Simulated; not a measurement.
**Structures of Sr3P: which is lowest?**

Plane-wave DFT with scalar-relativistic PAW potentials, cutoff 420 eV, Γ-centred meshes chosen by cell and gap, Gaussian smearing with energies taken to zero width. Every cell was relaxed (cell and atoms) in a run of its own, within the symmetry of its start. Functional: PBE.

Relaxed structures (starts from databases or built by putting these elements on another compound's sites):
A. Pm-3n, 8 atoms in the computed cell, a = 6.557 Å; sites (symmetry × multiplicity) Sr -4m.2 × 6, P m-3. × 2; start: built
B. Pm-3m, 4 atoms in the computed cell, a = 5.123 Å; sites (symmetry × multiplicity) Sr 4/mm.m × 3, P m-3m × 1; start: built
C. C2, 8 atoms in the computed cell, a = 10.177 Å, b = 11.775 Å, c = 6.121 Å, β = 115.9°; sites (symmetry × multiplicity) Sr 1 × 4 + 1 × 4 + 2 × 2 + 2 × 2, P 1 × 4; start: built

Problem. Rank them by energy. Could pressure change the order?

Solution.
| structure | group | E − E(lowest) (meV/atom) | V (Å³/atom) | gap on mesh (eV) |
| --- | --- | --- | --- | --- |
| C | C2 | 0.0 | 41.23 | 0.00 |
| B | Pm-3m | 340 | 33.61 | 0.00 |
| A | Pm-3n | 536 | 35.23 | 0.00 |

C is lowest, 340 meV/atom under B. B is denser by 7.61 Å³/atom, so pressure favours it: ΔE/ΔV, with ΔE in eV and 1 eV/Å³ = 160.2 GPa, gives about 7 GPa for equal enthalpy if both cells were rigid, a rough figure since the two compress differently. Other structures may lie lower than all of these, and vibrations aren't counted.

Timing: 3 timed runs behind this (PBE cell relaxation; inputs of 4 to 8 atoms) needed 34 s to 5.6 min of wall time each, on one thread of Arm Neoverse V1. Launch command: `dft run input.yaml --threads 1 --pin off --max-ram 2560MiB --backend cpu --events-out ev --progress --plain --runs-dir out`. The hosts were shared with other jobs. The program was a development build.
